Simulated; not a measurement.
This is a single-point calculation with a PAW code on ZrO2 in the rutile structure; the level of theory is r2SCAN. The cell was relaxed with r2SCAN and then strained (isotropic +4.0 % on every length), with the atoms relaxed again with r2SCAN; k points keep the names of the unstrained zone.

input.yaml:
```yaml
crystal:
  lattice:
    - [5.0624857456, 0.0, 0.0]
    - [0.0, 5.0624857456, 0.0]
    - [0.0, 0.0, 3.3874824702]
  atoms:
    - { symbol: Zr, position: [0.0, 0.0, 0.0] }
    - { symbol: Zr, position: [0.5, 0.5, 0.5] }
    - { symbol: O, position: [0.3092325698, 0.3092325698, 0.0] }
    - { symbol: O, position: [0.1907674302, 0.8092325698, 0.5] }
    - { symbol: O, position: [0.8092325698, 0.1907674302, 0.5] }
    - { symbol: O, position: [0.6907674302, 0.6907674302, 0.0] }
kpoints:
  mp_grid: { grid: [6, 6, 8] }
  band_path:
    path:
      - [0.0, 0.0, 0.0]
      - [0.0, 0.5, 0.0]
      - [0.5, 0.5, 0.0]
      - [0.0, 0.0, 0.5]
      - [0.0, 0.5, 0.5]
      - [0.5, 0.5, 0.5]
    npoints: 1
hamiltonian:
  xc: r2scan
scf:
  occupations: { method: fixed }
  n_extra_bands: 5
output:
  forces: true
  stress: true
  eigenvalues: true
```

Command: `dft run input.yaml --threads 2 --pin off --max-ram 29491MiB --backend cpu --events-out ev --progress --plain --runs-dir out`.

Problem. It took 6.3 s on 2 threads of AMD EPYC 7R13 Processor (Zen 3), on a shared host, load about 0.7 per core. What peak of host memory did it reach?

Solution. About 0.74 GiB.

Main lines of the log:
```
Pseudopotential: Zr, paw, valence charge 12, recommended cutoff 500 eV (meta_gga)
Pseudopotential: O, paw, valence charge 6, recommended cutoff 500 eV (meta_gga)
Functional definition: r2SCAN
Crystal: 6 atoms, lattice volume = 86.817 Å³
Basis set: ecut = 500 eV, 2225 PW (Γ)
Bands: 29, of which v1, the nominal top of the filled ones, is band 24 counted from 1 (23 counted from 0)
Symmetry: 16 space group operations
Space group: P42/mnm (ITA 136)
k-points: 50 of 288
SCF converged after 7 iterations
Free energy (F): -10675.423507 eV
Fermi energy:    7.175780 eV
--- Per-component energies (eV) ---
  E_band       = -368.236646
  E_kinetic    = 1355.915672
  E_local      = -2950.794747
  E_nonlocal   = 337.719446
  E_hartree    = 991.652891
  E_xc         = -604.275180
  E_vxc        = -844.008888
  E_paw        = -6576.829737
  E_vpaw       = -302.833697
  E_vtau       = 52.453640
  E_ewald      = -3228.358606
  E_core_change = -0.457247
--- Stress (GPa, compression-positive) ---
      -17.597579       0.000000       0.000000
        0.000000     -17.597579       0.000000
        0.000000       0.000000     -24.099519
  P = ⅓ Tr σ = -19.7649 GPa (-197.649 kbar)
```

Levels at the listed points, from bands.tsv (eV from the Fermi energy, bands near the gap, counted from 0):
```tsv
# k_distance	band_19	band_20	band_21	band_22	band_23	band_24	band_25	band_26	band_27
# fermi_ev = 7.175780
# [0, 0, 0] at k_distance = 0.000000
# [0, 0.5, 0] at k_distance = 0.620563
# [0.5, 0.5, 0] at k_distance = 1.241127
# [0, 0, 0.5] at k_distance = 2.517955
# [0, 0.5, 0.5] at k_distance = 3.138518
# [0.5, 0.5, 0.5] at k_distance = 3.759082
# levels_relative_to = fermi_ev
0.000	-1.498	-0.769	-0.497	-0.497	0.000	3.757	3.966	4.377	4.607
0.621	-2.334	-1.326	-1.326	-0.570	-0.570	4.255	4.255	5.033	5.033
1.241	-1.441	-1.097	-1.097	-0.791	-0.791	3.800	3.800	4.640	4.640
2.518	-1.891	-1.662	-1.662	-0.890	-0.890	4.644	4.644	4.968	4.968
3.139	-1.627	-1.489	-1.489	-0.798	-0.798	3.710	3.710	5.120	5.120
3.759	-1.874	-0.880	-0.880	-0.527	-0.527	4.326	4.326	5.108	5.108
```
In order the rows are Γ, X, M, Z, R, A.

r2SCAN gives an indirect gap of 3.71 eV, from Γ to R; the least direct gap is 3.76 eV at Γ. Edges are sought over the mesh and the listed points. With the atoms held, the mean pressure is -19.76 GPa (compression positive).

No spin polarisation and no zero-point or thermal motion; the cell was built from a prototype and may be hypothetical.

The runs are scalar-relativistic, without spin-orbit coupling.
